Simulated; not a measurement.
Pressure against volume: GaBi

```xyz
2
Lattice="0.0000 3.2264 3.2264 3.2264 0.0000 3.2264 3.2264 3.2264 0.0000" Properties=species:S:1:pos:R:3 pbc="T T T"
Ga    0.0000    0.0000    0.0000
Bi    1.6132    1.6132    1.6132
```

The cell was built from the zincblende type and relaxed in the same program, and has space group F-43m; it needn't be a known or the stable phase.

No spin–orbit coupling, which matters for the heavy atoms here.

All numbers are computed: DFT, PBE, all-electron LAPW, scalar-relativistic; DFT, PBE, PAW with the program's default frozen-core files, scalar-relativistic.

For LAPW: a Γ-centred 10×10×10 k mesh, Fermi–Dirac smearing of 0.03 eV, basis error target 0.5 meV/atom, no spin polarisation. PAW takes a cutoff of 420 eV at this cell. The runs share mesh, smearing and spin set-up. Plane-wave (PAW) pressures include the program's estimate of the Pulay term.

The cell above is scaled evenly, with fractional coordinates and shape held.

```json
{"V/V(cell)": "0.9500", "V (Å³/atom)": "31.905", "P, LAPW (GPa)": "2.07", "P, PAW (GPa)": "2.06", "free energy over the lowest listed, PAW (meV/atom)": "10.3"}
{"V/V(cell)": "0.9750", "V (Å³/atom)": "32.745", "P, LAPW (GPa)": "0.97", "P, PAW (GPa)": "0.95", "free energy over the lowest listed, PAW (meV/atom)": "2.4"}
{"V/V(cell)": "1.0000", "V (Å³/atom)": "33.585", "P, LAPW (GPa)": "0.01", "P, PAW (GPa)": "0.00", "free energy over the lowest listed, PAW (meV/atom)": "0.0"}
{"V/V(cell)": "1.0250", "V (Å³/atom)": "34.424", "P, LAPW (GPa)": "-0.82", "P, PAW (GPa)": "-0.83", "free energy over the lowest listed, PAW (meV/atom)": "2.2"}
{"V/V(cell)": "1.0500", "V (Å³/atom)": "35.264", "P, LAPW (GPa)": "-1.54", "P, PAW (GPa)": "-1.55", "free energy over the lowest listed, PAW (meV/atom)": "8.5"}
```

**Question.** What do Birch–Murnaghan fits to the pressures give?

**Answer.** LAPW: V0 = 33.59 Å³/atom, B0 = 36 GPa, B0′ = 4.7; PAW: V0 = 33.58 Å³/atom, B0 = 36 GPa, B0′ = 4.7.

PAW's V0 lies -0.03 % from the all-electron value and its B0 0.1 %. Symmetry fixes shape and coordinates here, so this is the relaxed modulus.

Timing: 10 timed runs behind this (inputs of 2 atoms) needed 7.9 to 50 s of wall time each (median 35 s), on one thread (processor not recorded). The program was a development build.
